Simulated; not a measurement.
# SnPbSe2: a single-point run

Aim: a sound single-point run of SnPbSe2. The structure is shown as the input types it. The cell is built on a prototype (ordering on rocksalt) and needn't be the phase found in nature.

Method: density functional or hybrid calculation with the settings of its input, plane waves (as first typed).

1 further run of the same task is left out (for a known fault of the program).

**1. The system as given**

The structure is trigonal, space group R-3m (No. 166). Conventional cell: a = 4.313 Å, b = 4.313 Å, c = 21.142 Å, α = 90.00°, β = 90.00°, γ = 120.00°. Sn (site symmetry -3m) is surrounded by 6 Se at 3.02 Å. Pb (site symmetry -3m) is surrounded by 6 Se at 3.08 Å. Se (site symmetry 3m) has 3 Sn at 3.02 Å and 3 Pb at 3.08 Å as nearest neighbours.

Coordinates:

```cif
data_structure
_symmetry_space_group_name_H-M 'P 1'
_symmetry_Int_Tables_number 1
_cell_length_a 7.4744
_cell_length_b 7.4744
_cell_length_c 7.4744
_cell_angle_alpha 33.538
_cell_angle_beta 33.538
_cell_angle_gamma 33.538
_cell_volume 113.53
loop_
_atom_site_label
_atom_site_type_symbol
_atom_site_fract_x
_atom_site_fract_y
_atom_site_fract_z
_atom_site_occupancy
Sn1 Sn 0.00000 0.00000 0.00000 1
Pb1 Pb 0.50000 0.50000 0.50000 1
Se1 Se 0.25267 0.25267 0.25267 1
Se2 Se 0.74733 0.74733 0.74733 1
```

**2. The calculation**

input.yaml

```yaml
crystal:
  lattice:
    - [2.1564975612, 1.2450544474, 7.0474587459]
    - [-2.1564975612, 1.2450544474, 7.0474587459]
    - [0.0, -2.4901088949, 7.0474587459]
  atoms:
    - { symbol: Sn, position: [1.0, 0.0, 0.0] }
    - { symbol: Pb, position: [0.5, 0.5, 0.5] }
    - { symbol: Se, position: [0.2526657272, 0.2526657272, 0.2526657272] }
    - { symbol: Se, position: [0.7473342728, 0.7473342728, 0.7473342728] }
kpoints:
  mp_grid: { grid: [6, 6, 6] }
hamiltonian:
  xc: r2scan
scf:
  occupations: { method: fermi_dirac, width: 0.02 }
  n_extra_bands: 5
  max_iter: 80
output:
  forces: true
  stress: true
  eigenvalues: true
basis:
  ecutwfc: 160
```

Run with:

```bash
$ dft run input.yaml --threads 4 --pin off --max-ram 3686MiB --backend cpu --events-out ev --progress --plain --runs-dir out
```

**Question.** How will this run end, and is anything wrong with its input?

The run converged and reported no error, with warnings (cutoff below recommended). Its log warns: «basis.ecutwfc = 160 eV is below the records' recommended 500 eV ...»

In the input, basis.ecutwfc is 160. The basis cutoff is far too low: the plane waves can't represent the orbitals near the cores. The potentials' recommended cutoff is 500 eV.

Run again and compare: delete basis.ecutwfc (the default then holds).

Time and hardware: of two timed runs behind this (inputs of 4 atoms), the shorter took 1.5 s of wall time and the longer 4.8 s, on 4 threads of Arm Neoverse V2. Of these: r2SCAN single point, 4.8 s. The hosts were shared with other jobs. The program was a development build.
